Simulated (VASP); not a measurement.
# Al (an interface model) in VASP: single point with PBE+D3(BJ)

Aim: the single point of Al (an interface model) with PBE+D3(BJ).

Everything below comes from runs of VASP 6.6.1. Logs are shortened: lines on timing, memory, paths and dates and some standing lists are left out, and cuts for length are marked.

### Step 1. Starting point

The cell holds a interface, 12 atoms: a = 2.857 Å, b = 2.857 Å, c = 28.037 Å, α = 90.00°, β = 90.00°, γ = 120.00°.

The cell was built by a generator and needn't be a form met in nature.

### Step 2. Single point, PBE+D3(BJ)

File INCAR:

```
SYSTEM = Al
PREC     = Accurate       ! precision mode
ENCUT    = 520            ! plane-wave cutoff, eV
EDIFF    = 1E-6           ! SCF threshold, eV
ISMEAR   = 1              ! smearing method
SIGMA    = 0.1            ! smearing width, eV
LREAL    = .False.        ! projectors in reciprocal space
LASPH    = .True.         ! aspherical terms in the spheres
NELM     = 100            ! most SCF steps
ALGO     = Fast           ! electronic algorithm
ISIF     = 2              ! what is computed and relaxed
LWAVE    = .False.        ! write WAVECAR
LCHARG   = .False.        ! write CHGCAR
GGA      = PE             ! functional
IVDW     = 12             ! dispersion correction
NBANDS   = 30             ! bands
```

File KPOINTS:

```
Automatic mesh
0
Gamma
  21 21 3
  0 0 0
```

File POSCAR:

```
Al
1.0
    2.8572812558     -0.0000000290      0.0000000000
   -1.4286406028      2.4744781677      0.0000000000
    0.0000000000      0.0000000000     28.0369650403
Al
12
Direct
    0.0000000000      0.0000000000      0.0000000000
    0.3333333333      0.6666666667      0.0839016530
    0.6666666667      0.3333333333      0.1668856616
    0.0000000000      0.0000000000      0.2500000000
    0.3333333333      0.6666666667      0.3331143384
    0.6666666667      0.3333333333      0.4160983470
    0.0000000000      0.0000000000      0.5000000000
    0.6666666667      0.3333333333      0.5839016530
    0.3333333333      0.6666666667      0.6668856616
    0.0000000000      0.0000000000      0.7500000000
    0.6666666667      0.3333333333      0.8331143384
    0.3333333333      0.6666666667      0.9160983470
```

Potentials or basis: VASP PAW PBE potentials, release 64 (Al).

Started as:

```bash
> cat potpaw_PBE.64/Al/POTCAR > POTCAR
> mpirun -np 1 vasp_std > vasp.out
```

OUTCAR:

```text
SYSTEM = Al
   PREC = Accurate
   ENCUT = 520
   EDIFF = 1E-6
   ISMEAR = 1
   LREAL = .False.
   LASPH = .True.
   NELM = 100
   ISIF = 2
   GGA = PE
   IVDW = 12
 IVDW          = 12

 ion  position               nearest neighbor table
   1  0.000  0.000  0.000-   2 2.87  12 2.87   2 2.87  12 2.87   2 2.87  12 2.87
   2  0.333  0.667  0.084-   3 2.85   3 2.85   3 2.85   1 2.87   1 2.87   1 2.87
   3  0.667  0.333  0.167-   2 2.85   2 2.85   2 2.85   4 2.86   4 2.86   4 2.86
   4  0.000  0.000  0.250-   3 2.86   5 2.86   5 2.86   3 2.86   3 2.86   5 2.86
   5  0.333  0.667  0.333-   6 2.85   6 2.85   6 2.85   4 2.86   4 2.86   4 2.86
   6  0.667  0.333  0.416-   5 2.85   5 2.85   5 2.85   7 2.87   7 2.87   7 2.87
   7  0.000  0.000  0.500-   6 2.87   8 2.87   6 2.87   8 2.87   6 2.87   8 2.87
   8  0.667  0.333  0.584-   9 2.85   9 2.85   9 2.85   7 2.87   7 2.87   7 2.87
   9  0.333  0.667  0.667-   8 2.85   8 2.85   8 2.85  10 2.86  10 2.86  10 2.86
  10  0.000  0.000  0.750-   9 2.86  11 2.86   9 2.86  11 2.86  11 2.86   9 2.86
  11  0.667  0.333  0.833-  12 2.85  12 2.85  12 2.85  10 2.86  10 2.86  10 2.86
  12  0.333  0.667  0.916-  11 2.85  11 2.85  11 2.85   1 2.87   1 2.87   1 2.87

  LATTYP: Found a hexagonal cell.
 ALAT       =     2.8572812558
 C/A-ratio  =     9.8124624530

  Lattice vectors:

 A1 = (   2.8572812558,  -0.0000000290,   0.0000000000)
 A2 = (  -1.4286406028,   2.4744781677,   0.0000000000)
 A3 = (   0.0000000000,   0.0000000000,  28.0369650403)

Analysis of symmetry for initial positions (statically):
=====================================================================
 Subroutine PRICEL returns:
 Original cell was already a primitive cell.

 Routine SETGRP: Setting up the symmetry group for a
 hexagonal supercell.

 Subroutine GETGRP returns: Found 24 space group operations
 (whereof 12 operations were pure point group operations)
 out of a pool of 24 trial point group operations.

The static configuration has the point symmetry D_3h.
 The point group associated with its full space group is D_6h.

Analysis of symmetry for dynamics (positions and initial velocities):
=====================================================================
 Subroutine PRICEL returns:
 Original cell was already a primitive cell.

 Routine SETGRP: Setting up the symmetry group for a
 hexagonal supercell.

 Subroutine GETGRP returns: Found 24 space group operations
 (whereof 12 operations were pure point group operations)
 out of a pool of 24 trial point group operations.

The dynamic configuration has the point symmetry D_3h.
 The point group associated with its full space group is D_6h.

 Subroutine INISYM returns: Found 24 space group operations
 (whereof 12 operations are pure point group operations),
 and found     1 'primitive' translations

----------------------------------------------------------------------------------------

                                     Primitive cell

  volume of cell :     198.2292

  direct lattice vectors                    reciprocal lattice vectors
     2.857281256 -0.000000029  0.000000000     0.349983049  0.202062803  0.000000000
    -1.428640603  2.474478168  0.000000000     0.000000004  0.404125613  0.000000000
     0.000000000  0.000000000 28.036965040     0.000000000  0.000000000  0.035667199

  length of vectors
     2.857281256  2.857281256 28.036965040     0.404125613  0.404125613  0.035667199

  position of ions in fractional coordinates (direct lattice)
     0.000000000  0.000000000  0.000000000
     0.333333333  0.666666667  0.083901653
     0.666666667  0.333333333  0.166885662
     0.000000000  0.000000000  0.250000000
     0.333333333  0.666666667  0.333114338
     0.666666667  0.333333333  0.416098347
     0.000000000  0.000000000  0.500000000
     0.666666667  0.333333333  0.583901653
     0.333333333  0.666666667  0.666885662
     0.000000000  0.000000000  0.750000000
     0.666666667  0.333333333  0.833114338
     0.333333333  0.666666667  0.916098347

  ion indices of the primitive-cell ions
   primitive index   ion index
                 1           1
                 2           2
                 3           3
                 4           4
                 5           5
                 6           6
                 7           7
                 8           8
                 9           9
                10          10
                11          11
                12          12

----------------------------------------------------------------------------------------

 KPOINTS: Automatic mesh

Automatic generation of k-mesh.
 Grid dimensions read from file:
 generate k-points for:   21   21    3

 Generating k-lattice:

  Cartesian coordinates                     Fractional coordinates (reciprocal lattice)
     0.016665859  0.009622038  0.000000000     0.047619048 -0.000000000  0.000000000
     0.000000000  0.019244077  0.000000000     0.000000000  0.047619048  0.000000000
     0.000000000  0.000000000  0.011889066     0.000000000  0.000000000  0.333333333

  Length of vectors
     0.019244077  0.019244077  0.011889066

  Shift w.r.t. Gamma in fractional coordinates (k-lattice)
     0.000000000  0.000000000  0.000000000

 Subroutine IBZKPT returns following result:
 ===========================================

 Found     96 irreducible k-points:

 Following reciprocal coordinates:
            Coordinates               Weight
  0.000000  0.000000  0.000000      1.000000
  0.047619  0.000000  0.000000      6.000000
  0.095238  0.000000  0.000000      6.000000
  0.142857 -0.000000  0.000000      6.000000
  0.190476  0.000000  0.000000      6.000000
  0.238095  0.000000  0.000000      6.000000
[... 16 lines left out ...]
  0.142857  0.095238  0.000000     12.000000
  0.190476  0.095238  0.000000     12.000000
 [... further k-points ...]
   k-points           NKPTS =     96   k-points in BZ     NKDIM =     96   number of bands    NBANDS=     30
   number of dos      NEDOS =    301   number of ions     NIONS =     12
   total plane-waves  NPLWV = 120960
   dimension x,y,z NGX =    24 NGY =   24 NGZ =  210
   dimension x,y,z NGXF=    48 NGYF=   48 NGZF=  420
   ions per type =              12
   NGX,Y,Z   is equivalent  to a cutoff of  13.96, 13.96, 12.45 a.u.
   NGXF,Y,Z  is equivalent  to a cutoff of  27.93, 27.93, 24.90 a.u.
 SYSTEM =  Al
   PREC   = accura    normal or accurate (medium, high low for compatibility)
   ISTART =      0    job   : 0-new  1-cont  2-samecut
   ICHARG =      2    charge: 1-file 2-atom 10-const
   ISPIN  =      1    spin polarized calculation?
   LNONCOLLINEAR =      F non collinear calculations
   LSORBIT =      F    spin-orbit coupling
   LASPH  =      T    aspherical Exc in radial PAW
   ENCUT  =  520.0 eV  38.22 Ry    6.18 a.u.   5.31  5.31 52.13*2*pi/ulx,y,z
   NELM   =    100;   NELMIN=  2; NELMDL= -5     # of ELM steps
   EDIFF  = 0.1E-05   stopping-criterion for ELM
   LREAL  =      F    real-space projection
   EDIFFG = 0.1E-04   stopping-criterion for IOM
   NSW    =      0    number of steps for IOM
   IBRION =     -1    ionic relax: 0-MD 1-quasi-New 2-CG
   NFREE  =      0    steps in history (QN), initial steepest desc. (CG)
   ISIF   =      2    stress and relaxation
   ISYM   =      2    0-nonsym 1-usesym 2-fastsym
   POTIM  = 0.5000    time-step for ionic-motion
   TEBEG  =    0.0;   TEEND  =   0.0 temperature during run
   PSTRESS=    0.0 pullay stress
   NELECT =      36.0000    total number of electrons
   NUPDOWN=      -1.0000    fix difference up-down
   EMIN   =  10.00;   EMAX   =-10.00  energy-range for DOS
   EFERMI =   0.00;   METHOD = LEGACY
   ISMEAR =     1;   SIGMA  =   0.10  broadening in eV -4-tet -1-fermi 0-gaus
   EFERMI_NEDOS =   21; number of points for ismear=-14 and -15
   IALGO  =     68    algorithm
   IMIX   =      4    mixing-type and parameters
     AMIX     =   0.40;   BMIX     =  1.00
     AMIX_MAG =   1.60;   BMIX_MAG =  1.00
  volume/ion in A,a.u.               =      16.52       111.48
  Fermi-wavevector in a.u.,A,eV,Ry     =   0.927086  1.751938 11.694038  0.859488
  Thomas-Fermi vector in A             =   2.053117
   LORBIT       =      0    0 simple, 1 ext, 2 COOP (PROOUT), +10 PAW based schemes
   GGA     = PE    functional components
   LHFCALC =     F    Hartree Fock is set to
   AEXX    =    0.0000 exact exchange contribution
   IVDW    =    12    specifies the selected vdW correction
   LEPSILON=     F    determine dielectric tensor
   LRPA    =     F    only Hartree local field effects (RPA)
 non-spin polarized calculation
 RMM-DIIS sequential band-by-band and
 Methfessel and Paxton  Order N= 1 SIGMA  =   0.10
  energy-cutoff  :      520.00
  volume of cell :      198.23
 maximum number of plane-waves:      5385
 NGX is ok and might be reduce to    24
   NGX = 11   NGY = 11   NGZ =105

 number of electron      36.0000000 magnetization

 Free energy of the ion-electron system (eV)
  ---------------------------------------------------
  ext. energy  EPLUGINS =         0.00000000
  ---------------------------------------------------
  free energy    TOTEN  =       -44.91020668 eV

  energy without entropy =      -44.90839435  energy(sigma->0) =      -44.90960257

 E-fermi :   7.9852     XC(G=0): -10.1927

 val. band max:        7.9776918697   @ k =   0.2381   0.2381   0.3333
 cond. band min:       7.9893864314   @ k =   0.1429  -0.0000   0.3333
 fundamental gap:      0.0116945617
 Fermi energy:         7.9851668382

 k-point     1 :       0.0000    0.0000    0.0000
  band No.  band energies     occupation
      1      -3.1402      2.00000
      2      -2.9721      2.00000
      3      -2.9303      2.00000
      4      -2.4026      2.00000
      5      -2.3717      2.00000
      6      -1.4569      2.00000
[... 22 lines left out ...]
     29      18.9123      0.00000
     30      18.9316      0.00000

 k-point     2 :       0.0476    0.0000    0.0000
  band No.  band energies     occupation
      1      -3.0854      2.00000
      2      -2.9173      2.00000
      3      -2.8755      2.00000
      4      -2.3481      2.00000
      5      -2.3172      2.00000
      6      -1.4027      2.00000
[... 22 lines left out ...]
     29      18.0171      0.00000
     30      18.0691      0.00000

 k-point     3 :       0.0952    0.0000    0.0000
  band No.  band energies     occupation
      1      -2.9211      2.00000
      2      -2.7532      2.00000
      3      -2.7114      2.00000
      4      -2.1846      2.00000
      5      -2.1537      2.00000
      6      -1.2403      2.00000
[... 682 lines left out ...]
     29      13.7240      0.00000
     30      13.9729      0.00000

 k-point    24 :       0.1905    0.0952    0.0000
  band No.  band energies     occupation
      1      -1.6134      2.00000
      2      -1.4472      2.00000
      3      -1.4055      2.00000
      4      -0.8837      2.00000
      5      -0.8530      2.00000
      6       0.0519      2.00000
[... 22 lines left out ...]
     29      13.2396      0.00000
     30      13.3098      0.00000

 [... further k-points ...]

------------------------ aborting loop because EDIFF is reached ----------------------------------------

 Edisp (eV)   -4.03097

 E8    (eV) :    -1.8024

  FORCE on cell =-STRESS in cart. coord.  units (eV):
  Direction    XX          YY          ZZ          XY          YZ          ZX
  --------------------------------------------------------------------------------------
  -------------------------------------------------------------------------------------
  Total      -4.36155    -4.36155    -4.17203     0.00000    -0.00000    -0.00000
  in kB     -35.25201   -35.25201   -33.72022     0.00000    -0.00000    -0.00000
  external pressure =      -34.74 kB  Pullay stress =        0.00 kB

 VOLUME and BASIS-vectors are now :
 -----------------------------------------------------------------------------
  energy-cutoff  :      520.00
  volume of cell :      198.23
      direct lattice vectors                 reciprocal lattice vectors
     2.857281256 -0.000000029  0.000000000     0.349983049  0.202062803  0.000000000
    -1.428640603  2.474478168  0.000000000     0.000000004  0.404125613  0.000000000
     0.000000000  0.000000000 28.036965040     0.000000000  0.000000000  0.035667199

 POSITION                                       TOTAL-FORCE (eV/Angst)
 -----------------------------------------------------------------------------------
      0.00000      0.00000      0.00000         0.000000     -0.000000      0.000000
      0.00000      1.64965      2.35235        -0.000000     -0.000000      0.000703
      1.42864      0.82483      4.67897        -0.000000      0.000000      0.001084
      0.00000      0.00000      7.00924         0.000000      0.000000     -0.000000
      0.00000      1.64965      9.33952         0.000000     -0.000000     -0.001084
      1.42864      0.82483     11.66613         0.000000      0.000000     -0.000703
      0.00000      0.00000     14.01848        -0.000000      0.000000      0.000000
      1.42864      0.82483     16.37083         0.000000      0.000000      0.000703
      0.00000      1.64965     18.69745         0.000000     -0.000000      0.001084
      0.00000      0.00000     21.02772         0.000000      0.000000      0.000000
      1.42864      0.82483     23.35800        -0.000000     -0.000000     -0.001084
      0.00000      1.64965     25.68462        -0.000000      0.000000     -0.000703
 -----------------------------------------------------------------------------------
    total drift:                                0.000000     -0.000000     -0.000000

  FREE ENERGIE OF THE ION-ELECTRON SYSTEM (eV)
  ---------------------------------------------------
  free  energy   TOTEN  =       -48.9411768884 eV

  energy  without entropy=      -48.9393645608  energy(sigma->0) =      -48.94057278
```

Wall time 9.6 min (1 thread of Intel Xeon Platinum 8488C (Sapphire Rapids), shared host); peak memory 0.58 GiB.

What came out:

* Free energy: -48.9412 eV
* Pressure: -3.5 GPa
* Band gap on the k mesh: none (metal or under the smearing width)
* Dispersion energy per atom: -0.336 eV

Levels at points of the mesh, in eV from the Fermi level:
```
           k point  band 16  band 17  band 18  band 19  band 20  band 21
(0.00, 0.00, 0.00)     0.47     0.48     3.41     3.41     6.61     6.61
```
